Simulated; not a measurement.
All numbers below come from DFT PBE, scalar-relativistic, plane waves, PAW. All cells share a 420 eV cutoff and Γ-centred k meshes spaced at most about 0.3 Å⁻¹ (about 0.25 or finer for metals, 2π included). Spin is collinear in cells that carry moments; the others ran without spin or lost their moments.

Temperature and zero-point effects are left out.

**Question.** Which of these relaxed structures of GeMo2 is the lowest in energy?
A. (no moments) Space group P6/mmm (No. 191), hexagonal, a = 4.568 Å, c = 2.668 Å. Ge is surrounded by 2 Ge at 2.67 Å and 12 Mo at 2.96 Å; Mo has 5 Mo at 2.64–2.67 Å and 6 Ge at 2.96 Å.
B. (parallel moments up to 0.2 μB) Space group Fm-3m (No. 225), cubic, a = 5.948 Å. Ge is surrounded by 8 Mo at 2.58 Å; Mo is surrounded by 4 Ge at 2.58 Å and 6 Mo at 2.97 Å.

**Answer.** A. The other, B, lies 87 meV/atom higher. Forms: A P6/mmm; B fluorite type, Fm-3m. Counting Ge atoms around Mo (those within 1.25 times the shortest such distance or 1.15 times the sum of covalent radii, 1.27 where that leaves under three): A has Mo 6; B has Mo 4. Both come from invented guesses. The lowest form computed isn't among them: it has space group I4/mcm (No. 140), 15.5 Å³/atom and lies 0.48 eV/atom below the best shown. Even the lowest of the cells shown lies +0.52 eV/atom against the elements.

The magnetic state reached may not be the lowest. Cells relaxed within their symmetry can be saddle points. Some types were kept out of the candidates beforehand, so the set may lack a known form.
